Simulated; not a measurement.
Zn3CdSe4 in the borrowed Al3GaN4 type (No. 6): a relaxation of cell and atoms in a PAW code (PBEsol). It starts from a supercell of the PBEsol minimum, slightly strained and with each coordinate displaced at random by about 0.1 Å.

```yaml
crystal:
  lattice:
    - [6.6318441846, -0.0711642443, -0.0269526993]
    - [-0.0432230374, 4.079320401, -0.0499040186]
    - [-0.0329160956, -0.0868526828, 7.1441125913]
  atoms:
    - { symbol: Zn, position: [0.5051238339, 0.4907886525, 0.1467965155] }
    - { symbol: Zn, position: [0.0072447881, 0.497973845, 0.8165534985] }
    - { symbol: Zn, position: [0.0028568619, -0.0354143959, 0.3169254992] }
    - { symbol: Cd, position: [0.4909476699, -0.0253289774, 0.6756866551] }
    - { symbol: Se, position: [0.0774571122, 0.0344735327, 0.6905023198] }
    - { symbol: Se, position: [0.1260427765, 0.5125695396, 0.1720436616] }
    - { symbol: Se, position: [0.6315163699, 0.451685333, 0.8620808237] }
    - { symbol: Se, position: [0.6210620856, -0.0409311262, 0.3035452824] }
kpoints:
  mp_grid: { grid: [4, 4, 4] }
hamiltonian:
  xc: pbesol
scf:
  occupations: { method: fermi_dirac, width: 0.05 }
relax:
  f_tol: 0.01
  cell: {}
  max_steps: 120
```

The trajectory has 7 recorded frames, each with positions in Å and forces in eV/Å. The last, and any step after a large change of cell, is solved on a basis re-selected at its cell; pressure is positive in compression.

Step 1: energy 0.0 meV/atom from step 1, largest force component 2.760 eV/Å, pressure +1.67 GPa
```xyz
8
Lattice="6.6318 -0.0712 -0.0270 -0.0432 4.0793 -0.0499 -0.0329 -0.0869 7.1441" Properties=species:S:1:pos:R:3:forces:R:3 pbc="T T T"
Zn    3.3239    1.9534    1.0106   -1.0161   -0.7061    1.5159
Zn   -0.0004    1.9600    5.8085   -0.8663    2.3834    1.9625
Zn    0.0100   -0.1722    2.2658   -0.6643    1.3202    0.6287
Cd    3.2347   -0.1969    4.8152   -0.2467   -0.7197   -0.7414
Se    0.4895    0.0751    4.9292    1.3096   -2.7600   -2.1340
Se    0.8081    2.0670    1.2001    0.4538   -1.4038   -0.6400
Se    4.1402    1.7228    6.1192    0.6913    0.8189   -1.7584
Se    4.1106   -0.2375    2.1539    0.3387    1.0669    1.1667
```

Step 2: energy -118.3 meV/atom from step 1, largest force component 0.936 eV/Å, pressure +1.50 GPa
```xyz
8
Lattice="6.6014 -0.0363 -0.0129 -0.0219 4.0472 -0.0179 -0.0180 -0.0318 7.0113" Properties=species:S:1:pos:R:3:forces:R:3 pbc="T T T"
Zn    3.3084    1.9898    1.0961   -0.4014   -0.4052    0.6002
Zn    0.0175    1.9682    5.7722   -0.5155    0.7667    0.9358
Zn   -0.0285   -0.1223    2.2372   -0.2802    0.6644    0.4353
Cd    3.2161   -0.1767    4.6297   -0.1605   -0.0661    0.4096
Se    0.6061    0.0274    4.7128    0.2755   -0.9285   -0.8593
Se    0.8171    2.0085    1.1980    0.1496   -0.6804   -0.4840
Se    4.1179    1.8490    5.9528    0.4878    0.1193   -0.5032
Se    4.0868   -0.1277    2.2699    0.4449    0.5298   -0.5343
```

Step 3: energy -150.9 meV/atom from step 1, largest force component 0.074 eV/Å, pressure +0.12 GPa
```xyz
8
Lattice="6.6985 0.0132 0.0640 0.0072 4.0392 -0.0189 0.0636 -0.0329 6.9996" Properties=species:S:1:pos:R:3:forces:R:3 pbc="T T T"
Zn    3.3161    1.9594    1.2140    0.0497    0.0185   -0.0679
Zn    0.0260    1.9395    5.8495    0.0500    0.0097   -0.0504
Zn   -0.0103   -0.0567    2.2647   -0.0139   -0.0141    0.0643
Cd    3.3304   -0.0848    4.6802   -0.0666   -0.0023    0.0351
Se    0.7031   -0.0808    4.6305    0.0738   -0.0230    0.0065
Se    0.8641    1.9571    1.1451   -0.0244    0.0046    0.0114
Se    4.3007    1.9385    5.9769   -0.0673    0.0151    0.0302
Se    4.2303   -0.0538    2.2480   -0.0014   -0.0087   -0.0294
```

Step 4: energy -152.2 meV/atom from step 1, largest force component 0.062 eV/Å, pressure +0.18 GPa
```xyz
8
Lattice="6.6503 -0.0005 -0.0019 -0.0002 4.0453 0.0010 -0.0064 0.0016 7.0376" Properties=species:S:1:pos:R:3:forces:R:3 pbc="T T T"
Zn    3.2810    1.9642    1.1765   -0.0278    0.0010   -0.0141
Zn   -0.0315    1.9677    5.8902    0.0419   -0.0013   -0.0267
Zn   -0.0346   -0.0559    2.2922    0.0330   -0.0014    0.0348
Cd    3.2824   -0.0588    4.6501   -0.0624    0.0008    0.0197
Se    0.6620   -0.0552    4.6630   -0.0199    0.0002   -0.0052
Se    0.8284    1.9666    1.1675    0.0085    0.0004    0.0086
Se    4.1929    1.9639    5.9843    0.0203    0.0009   -0.0248
Se    4.1681   -0.0585    2.2119    0.0064   -0.0004    0.0077
```

Step 5: energy -152.4 meV/atom from step 1, largest force component 0.010 eV/Å, pressure +0.05 GPa
```xyz
8
Lattice="6.6540 -0.0002 -0.0012 0.0000 4.0562 0.0003 -0.0057 0.0001 7.0292" Properties=species:S:1:pos:R:3:forces:R:3 pbc="T T T"
Zn    3.2864    1.9700    1.1676    0.0027    0.0001    0.0021
Zn   -0.0232    1.9709    5.8828    0.0039   -0.0008    0.0102
Zn   -0.0300   -0.0572    2.2953   -0.0066   -0.0007   -0.0097
Cd    3.2696   -0.0590    4.6486   -0.0102    0.0006    0.0001
Se    0.6543   -0.0573    4.6618    0.0093    0.0004    0.0083
Se    0.8324    1.9708    1.1718   -0.0009    0.0000   -0.0038
Se    4.2006    1.9691    5.9657   -0.0015    0.0002   -0.0050
Se    4.1710   -0.0582    2.2092    0.0032    0.0001   -0.0021
```

Step 6: energy -152.4 meV/atom from step 1, largest force component 0.004 eV/Å, pressure 0.00 GPa
```xyz
8
Lattice="6.6548 -0.0002 -0.0015 0.0001 4.0598 0.0002 -0.0061 -0.0003 7.0273" Properties=species:S:1:pos:R:3:forces:R:3 pbc="T T T"
Zn    3.2881    1.9718    1.1657    0.0024    0.0000   -0.0026
Zn   -0.0224    1.9717    5.8838   -0.0014    0.0002    0.0042
Zn   -0.0312   -0.0578    2.2948    0.0000   -0.0002   -0.0023
Cd    3.2679   -0.0585    4.6461   -0.0021    0.0002    0.0008
Se    0.6541   -0.0581    4.6633    0.0008   -0.0002    0.0001
Se    0.8330    1.9721    1.1736   -0.0003   -0.0001    0.0000
Se    4.2007    1.9713    5.9605    0.0010    0.0001    0.0012
Se    4.1714   -0.0581    2.2066   -0.0004    0.0000   -0.0014
```

Step 7: energy -152.3 meV/atom from step 1, largest force component 0.004 eV/Å, pressure 0.00 GPa
```xyz
8
Lattice="6.6548 -0.0002 -0.0015 0.0001 4.0598 0.0002 -0.0061 -0.0003 7.0273" Properties=species:S:1:pos:R:3:forces:R:3 pbc="T T T"
Zn    3.2881    1.9718    1.1657    0.0023    0.0001   -0.0026
Zn   -0.0224    1.9717    5.8838   -0.0015    0.0001    0.0041
Zn   -0.0312   -0.0578    2.2948    0.0000   -0.0002   -0.0022
Cd    3.2679   -0.0585    4.6461   -0.0021    0.0001    0.0008
Se    0.6541   -0.0581    4.6633    0.0009   -0.0001    0.0001
Se    0.8330    1.9721    1.1736   -0.0003    0.0000    0.0001
Se    4.2007    1.9713    5.9605    0.0010    0.0001    0.0010
Se    4.1714   -0.0581    2.2066   -0.0004   -0.0002   -0.0013
```

The walk took 6 steps and changed the volume by -1.7 %. The last SCF, on a fresh basis, lies 152 meV an atom below the first. Final cell: it is monoclinic, Pm (No. 6); a = 6.655 Å, b = 4.060 Å, c = 7.027 Å, β = 90.1° in the conventional setting, 23.73 Å³ an atom. Zn is surrounded by 4 Se at 2.41–2.46 Å; Zn is surrounded by 4 Se at 2.43–2.47 Å; Zn is surrounded by 4 Se at 2.45–2.47 Å; Cd is surrounded by 4 Se at 2.59–2.61 Å; Se is surrounded by 3 Zn at 2.46–2.47 Å and 1 Cd at 2.61 Å; Se is surrounded by 4 Zn at 2.46–2.47 Å; Se is surrounded by 2 Zn at 2.41–2.43 Å and 2 Cd at 2.59 Å; Se is surrounded by 3 Zn at 2.45 Å and 1 Cd at 2.60 Å.

Run as `dft run input.yaml --threads 4 --pin off --max-ram 4608MiB --backend cpu --events-out ev --progress --plain --runs-dir out`.

Q: What wall time did it need on 4 threads of AMD EPYC 9R45 96-Core Processor (Zen 5) (shared host), and what peak of host memory did it reach?

A: About 27 s, with a peak of 0.87 GiB.

The calculation is spin-unpolarised, and the structure need not be a phase that has been made.
